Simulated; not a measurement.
An input (plane waves, PAW) for LuSe (zincblende structure) that has something wrong with it:

```yaml
crystal:
  lattice:
    - [0.0, 3.1052120618, 3.1052120618]
    - [3.1052120618, 0.0, 3.1052120618]
    - [3.1052120618, 3.1052120618, 0.0]
  atoms:
    - { symbol: Lu, position: [0.0, 0.0, 0.0] }
    - { symbol: Se, position: [0.25, 0.25, 0.25] }
basis:
  ecutwfc: 500
  ecutrho_ratio: 4
kpoints:
  mp_grid: { grid: [1, 1, 1] }
hamiltonian:
  xc: r2scan
scf:
  occupations: { method: gaussian, width: 0.05 }
  max_iter: 75
output:
  forces: true
  stress: true
```

Launched as:
```sh
dft run input.yaml --threads 2 --pin off --max-ram 2662MiB --backend cpu --events-out ev --progress --plain --runs-dir out
```

What the program printed:

SCF trace (energy estimate counted from the last row):
```tsv
iteration	ΔE (eV)	density residual (eV)
1	0.025	1.40e-1
2	-0.054	1.22e-1
3	0.060	1.83e-2
4	0.040	6.14e-3
5	0.015	2.04e-3
6	2.0e-03	4.24e-4
7	4.8e-04	1.19e-4
8	-1.4e-04	5.99e-5
9	5.4e-05	2.95e-5
10	9.7e-05	1.34e-5
11	4.6e-05	5.69e-6
12	1.7e-05	5.59e-6
13	7.0e-06	1.06e-6
14	1.0e-06	3.76e-7
15	1.0e-06	1.68e-7
16	0.000	7.12e-8
```

```
SCF 1 converged in 16 iterations: F = -20224.417104 eV  dr2 = 7.12e-8
SCF converged after 16 iterations
Free energy (F): -20224.417104 eV
E sigma→0 (E₀):  -20224.402999 eV
Entropy (-TS):   -0.028209 eV (-14.105 meV/atom)
Fermi energy:    10.309175 eV
--- Forces (eV/Å), atoms counted from 1 ---
  atom   1  Lu     0.00000000     0.00000000     0.00000000
  atom   2  Se     0.00000000     0.00000000     0.00000000
--- Stress (GPa, compression-positive) ---
       -0.334906       0.000000       0.000000
        0.000000      -0.334906       0.000000
        0.000000       0.000000      -0.334906
  P = ⅓ Tr σ = -0.3349 GPa (-3.349 kbar)
```

**Question.** What is wrong with it?

**Answer.** One k-point for a small cell. Against the sound input: kpoints.mp_grid.grid: [10, 10, 10] → [1, 1, 1] (the cap on iterations is only a precaution).

The run converged all the same, so nothing but a comparison shows the fault. Its energy lies 122 meV/atom from the sound one. It ran for 1.6 s on 2 threads of Arm Neoverse V2, with other jobs on the host, peak memory 0.49 GiB. The run before the change (r²SCAN, 500 eV, 10×10×10 mesh) gave:

```tsv
run	P (GPa)	gap on the mesh (eV)	cell moment (μB)	largest force component (eV/Å)
sound	0.0	metal	–	0.000
spoiled	-0.3	metal	–	0.000
```

This is a trial structure; measured cells of the compound in the Crystallography Open Database are in space group Fm-3m (rock salt).

Of that run: The cell is a metal with an odd number of electrons, and spin polarisation wasn't tried.
